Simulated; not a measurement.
## Electric field gradients in SiS₂

```yaml
crystal:
  lattice:
    - [3.30100, 0.00000, 0.00000]
    - [-1.65050, 2.85875, 0.00000]
    - [0.00000, 0.00000, 7.01220]
  atoms:
    - { symbol: Si, position: [0.00000, 0.00000, 0.00000] }
    - { symbol: S, position: [0.33333, 0.66667, 0.18876] }
    - { symbol: S, position: [0.66667, 0.33333, 0.81124] }
```

Atom numbers follow the list: Si1, S2, S3.

The structure comes from a relaxation in the same program, started in the CdI2 type, and has space group P-3m1. Whether it is a known phase or the ground state wasn't checked.

Levels of theory: DFT, PBE, all-electron PAW with datasets made for the crystal, scalar-relativistic; DFT, PBE, PAW with the program's default frozen-core files, scalar-relativistic.

For the crystal-made all-electron datasets (AE datasets): a Γ-centred 15×15×8 k mesh, Fermi–Dirac smearing of 0.03 eV, cutoff 220 eV (chosen by the program for this cell), no spin polarisation. PAW takes a cutoff of 420 eV at this cell. The runs share mesh, smearing and spin set-up.

Vzz is the principal value of largest size of the traceless field-gradient tensor, in 10²¹ V/m², and η = (Vxx − Vyy)/Vzz with |Vzz| ≥ |Vyy| ≥ |Vxx|.

| site | site symmetry | Vzz (η), AE datasets | Vzz (η), PAW |
| --- | --- | --- | --- |
| Si1 | -3m. | -0.17 (η = 0.00) | -0.16 (η = 0.00) |
| S2 | 3m. | -6.29 (η = 0.00) | -6.29 (η = 0.00) |

The Cartesian tensor at S2 from AE datasets, in 10²¹ V/m²:

```
 3.14  0.00  0.00
 0.00  3.14  0.00
 0.00  0.00 -6.29
```

Taking Q(S-33) = -0.0678 b, what quadrupole coupling constant follows at S2 from AE datasets?

Cq = eQVzz/h = 24.180 MHz × -0.0678 × (-6.29) = 10.3 MHz.

Cost: of two timed runs behind this (inputs of 3 atoms), the shorter took 31 s of wall time and the longer 34 s, on one thread (processor not recorded). The program was a development build.
